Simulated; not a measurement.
## Notes on Sr3MgTa2O9

```
Sr Mg Ta O
1.0
     5.62073    0.00000    0.00000
    -2.81036    4.86769    0.00000
     0.00000    0.00000    6.90563
Sr Mg Ta O
3 1 2 9
Direct
  0.33333 0.66667 0.66500
  0.66667 0.33333 0.33500
  0.00000 0.00000 0.00000
  0.00000 0.00000 0.50000
  0.33333 0.66667 0.17760
  0.66667 0.33333 0.82240
  0.50000 0.00000 0.00000
  0.00000 0.50000 0.00000
  0.50000 0.50000 0.00000
  0.17082 0.34164 0.32515
  0.65836 0.82918 0.32515
  0.17082 0.82918 0.32515
  0.34164 0.17082 0.67485
  0.82918 0.65836 0.67485
  0.82918 0.17082 0.67485
```

The numbers come from plane-wave PAW DFT: r2SCAN, no spin polarisation, 500 eV, 5×5×4 Γ-centred k points, gaussian occupations (width 0.2818 eV). Nothing was relaxed.

Give the Bader charges.

Bader charges in e: Sr +1.64, Mg +1.76, Ta +2.98, O -1.41. In the mean Ta gives up most and O takes most.

Which orbitals make up the band edges?

Within 0.7 eV of the edges, the states project mainly on O p (97 %) below the gap and on Ta d (70 %) and O p (17 %) above it.

What is the band gap?

The gap on the k mesh is 4.06 eV; the mesh may miss the band edges, so the true gap of this level can be smaller.

What do density and ELF say about some of the short contacts?

Ta–O at 1.88 Å: least valence density 1.13 e/Å³ and ELF 0.28 there. Mg–O at 2.06 Å: least valence density 0.27 e/Å³ and ELF 0.06 there, a closed-shell (ionic or weak) contact. Sr–O at 2.79 Å: least valence density 0.13 e/Å³ and ELF 0.06 there, a closed-shell (ionic or weak) contact. Both are smooth PAW fields, read partly inside the augmentation spheres.

Is the cell too large or too small?

The pressure is 5.7 GPa (compression positive), so with the atoms held at these fractions the cell would first expand; the forces are large, so a full relaxation may end otherwise.

Origin: a known structure type with other elements, at an estimated volume, so it need not be a known compound. Caveats: an odd or shifted mesh can miss the band edges, so this level's true gap may be smaller; wide smearing.

The run behind this (15 atoms in its input) took 2.5 min of wall time on one thread (processor not recorded). The program was a development build.
